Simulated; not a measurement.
Structure relaxation of Hf3Cl

These are results of DFT PBE, scalar-relativistic, plane waves, PAW, not measurements. Cutoff 420 eV, Γ-centred k mesh, Gaussian smearing, no spin polarisation in the final step.

A relaxed cell is given with its space group left out.

```xyz
4
Lattice="4.7562 0.0000 0.0000 0.0000 4.7562 0.0000 0.0000 0.0000 4.7562" Properties=species:S:1:pos:R:3 pbc="T T T"
Hf    2.3781    0.0000    0.0000
Hf    0.0000    2.3781    0.0000
Hf    0.0000    0.0000    2.3781
Cl    0.0000    0.0000    0.0000
```

Formation energies are uncorrected and refer to the elements' standard structures at the same level (Cl₂ as a molecule).

Q: What space group does it have?

A: Pm-3m (No. 221). Conventional cell: a = 4.756 Å. Around Hf lie 2 Cl at 2.38 Å; around Cl lie 6 Hf at 2.38 Å.

Q: What is its formation energy per atom?

A: 0.89 eV/atom.

Q: Is it a metal?

A: Yes, bands cross the Fermi level on the 10×10×10 mesh.

The final run used a 10×10×10 mesh on its 4-atom cell and 0.10 eV smearing. For metals, differences of a few meV/atom aren't resolved. Spin–orbit coupling is left out. The cell came from a trial start, so Hf3Cl may not exist in this structure.

Cost: 2 runs of about 1 core-minutes in all, on Intel Xeon Platinum 8488C (Sapphire Rapids) (shared hosts).